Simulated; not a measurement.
**Two states of NaCoF$_{3}$**

```yaml
crystal:
  lattice:
    - [0.00000, 4.15625, 4.15625]
    - [4.15625, 0.00000, 4.15625]
    - [4.15625, 4.15625, 0.00000]
  atoms:
    - { symbol: Co, position: [0.00000, 0.00000, 0.00000] }
    - { symbol: Co, position: [0.50000, 0.50000, 0.50000] }
    - { symbol: F, position: [0.75000, 0.25000, 0.25000] }
    - { symbol: F, position: [0.25000, 0.75000, 0.75000] }
    - { symbol: F, position: [0.25000, 0.75000, 0.25000] }
    - { symbol: F, position: [0.75000, 0.25000, 0.75000] }
    - { symbol: F, position: [0.25000, 0.25000, 0.75000] }
    - { symbol: F, position: [0.75000, 0.75000, 0.25000] }
    - { symbol: Na, position: [0.25000, 0.25000, 0.25000] }
    - { symbol: Na, position: [0.75000, 0.75000, 0.75000] }
```

The numbers come from plane-wave PAW DFT: PBE, 420 eV, 5×5×5 Γ-centred k points, fermi-dirac occupations (width 0.1 eV). Nothing was relaxed.

State A: Co1 up, Co2 up (collinear spin). State B: Co1 up, Co2 down (collinear spin).

Question: Compare the two self-consistent states.

Answer: State B is lower by 17.7 meV an atom at zero smearing; in free energy at this smearing B lies -17.2 meV an atom from A.

```csv
state,free energy (meV/atom),largest moment in a small sphere (μB),net moment (μB/cell),gap on mesh (eV),pressure (GPa),largest force (eV/Å)
A,17.2,2.59,6.00,0.41,-4.7,0.02
B,0.0,2.51,0.00,0.68,-5.2,0.03
```

Origin: a known structure type with other elements, at an estimated volume, so it need not be a known compound. Caveats: gaps of Fe, Co and Ni magnets come out low on these datasets; an odd or shifted mesh can miss the band edges, so this level's true gap may be smaller.

Cost: of two timed runs behind this (inputs of 10 atoms), the shorter took 2.3 min of wall time and the longer 2.4 min, on 2 threads of Arm Neoverse V2. Launch command: `dft run input.yaml --threads 2 --pin off --max-ram 5120MiB --backend cpu --events-out ev --progress --plain --runs-dir out`. The hosts were shared with other jobs. The program was a development build.
